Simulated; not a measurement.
These are results of DFT PBE, scalar-relativistic, plane waves, PAW, not measurements. Settings: cutoff 420 eV, Γ-centred meshes spaced at most about 0.3 Å⁻¹, and about 0.25 Å⁻¹ or finer for metals (2π included), Gaussian smearing. Collinear spin in cells that started with moments and kept them past the coarse steps, no spin elsewhere.

These are static total energies at zero pressure.

Two forms of Gd2NbO were relaxed alike.

A. (site moments Gd 6.8, 6.9; Nb -0.3 μB)

```xyz
4
Lattice="3.6919 0.0000 0.0000 0.0000 3.6919 0.0000 0.0000 0.0000 6.4478" Properties=species:S:1:pos:R:3 pbc="T T T"
Gd    0.0000    0.0000    3.2239
Gd    0.0000    0.0000    0.0000
Nb    1.8460    1.8460    3.2239
O     1.8460    1.8460    0.0000
```

B. (site moments Gd 7.2, -7.2 μB)

```xyz
4
Lattice="5.8192 0.0000 0.0000 -2.9096 5.0396 0.0000 0.0000 0.0000 3.8378" Properties=species:S:1:pos:R:3 pbc="T T T"
Gd    0.0000    3.3597    0.0000
Gd    2.9096    1.6799    0.0000
Nb    0.0000    0.0000    0.0000
O     0.0000    0.0000    1.9189
```

Question: Which is lower in energy, and by how much?

Answer: B is lower, by 88 meV/atom. A has space group P4/mmm (No. 123), 22.0 Å³/atom and no gap on its mesh; B has space group P6/mmm (No. 191), 28.1 Å³/atom and no gap. Counting Gd or Nb atoms around O (for each partner element, those within 1.25 times its shortest distance or 1.15 times the sum of covalent radii, where it is the nearest in units of that sum or under 1.3), A has O 4 and B has O 2. Their magnetic states differ too, which can make part of the margin. The lower one is the more open, so pressure narrows the difference. In A, around Gd on its first site lie 4 Nb at 2.61 Å, 2 Gd at 3.22 Å and 4 Gd at 3.69 Å; around Nb lie 4 Gd at 2.61 Å; O has 4 Gd at 2.61 Å; 1 more site not described. In B, around Gd lie 3 Nb at 3.36 Å, 3 Gd at 3.36 Å, 2 Gd at 3.84 Å and 6 O at 3.87 Å; Nb is surrounded by 2 O at 1.92 Å, 6 Gd at 3.36 Å and 2 Nb at 3.84 Å; O has 2 Nb at 1.92 Å, 2 O at 3.84 Å and 12 Gd at 3.87 Å. Both come from invented guesses. A third cell relaxed alike, in P4/mmm, lies 0.65 eV/atom below the lower of the two.

The 4f shell of Gd is treated without a Hubbard U, which places its levels poorly. The magnetic state reached may not be the lowest. Cells relaxed within their symmetry can be saddle points. Some structure types and database cells were kept out of the candidates from the start, so a known form may be missing.

Cost: 3 of the runs behind this (PBE cell relaxation; inputs of 4 atoms) needed 5.7 to 11 min of wall time each, on one thread of Arm Neoverse V2. Launch command: `dft run input.yaml --threads 1 --pin off --max-ram 2560MiB --backend cpu --events-out ev --progress --plain --runs-dir out`. The hosts were shared, and the program was a development build.
